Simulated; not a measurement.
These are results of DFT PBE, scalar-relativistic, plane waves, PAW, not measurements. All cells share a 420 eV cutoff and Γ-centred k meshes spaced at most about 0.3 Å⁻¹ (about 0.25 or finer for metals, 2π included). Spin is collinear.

Temperature and zero-point effects are left out.

Two relaxed structures of InCo3N4:

A. (parallel moments up to 0.8 μB)

```xyz
8
Lattice="5.1000 0.0000 0.0000 0.0000 5.1000 0.0000 0.0000 0.0000 4.6797" Properties=species:S:1:pos:R:3 pbc="T T T"
In    0.0000    0.0000    0.0000
Co    2.5500    0.0000    0.0000
Co    0.0000    2.5500    0.0000
Co    2.5500    2.5500    0.0000
N     0.0000    2.5500    1.7613
N     2.5500    0.0000    2.9183
N     0.0000    2.5500    2.9183
N     2.5500    0.0000    1.7613
```

B. (parallel moments up to 0.4 μB)

```xyz
8
Lattice="2.7163 0.0000 0.0000 0.0000 2.7163 0.0000 0.0000 0.0000 14.6882" Properties=species:S:1:pos:R:3 pbc="T T T"
In    1.3582    1.3582    0.0000
Co    1.3582    1.3582    2.8305
Co    1.3582    1.3582    7.3441
Co    1.3582    1.3582   11.8577
N     0.0000    0.0000   11.8339
N     0.0000    0.0000    2.8543
N     0.0000    0.0000    6.6909
N     0.0000    0.0000    7.9973
```

Question: Which form is favoured at zero pressure, and by what margin per atom?

Answer: A is lower, by 0.35 eV/atom. A has space group P4/mmm (No. 123), 15.2 Å³/atom and no gap on its mesh; B has space group P4/mmm (No. 123), 13.5 Å³/atom and no gap. Counting N atoms around Co and In (those within 1.25 times the shortest such distance or 1.15 times the sum of covalent radii; the shortest distance is added where it is long for a bond; a slash parts the counts of unlike sites), A has In 8 from 3.1 Å, Co 2/8 from 3.1 Å and B has In 8 from 3.4 Å, Co 4/8. A and B both hold N–N pairs. Even the lower one lies +0.38 eV/atom against the reference forms of the elements (uncorrected), so neither is stable at this level. Both come from invented guesses.

Weakly bound directions are ill-defined at this level, which has no dispersion term (P4/mmm at 13.5 Å³/atom), and this can change margins and order among such cells. Another magnetic order may lie lower. Cells relaxed within their symmetry can be saddle points.
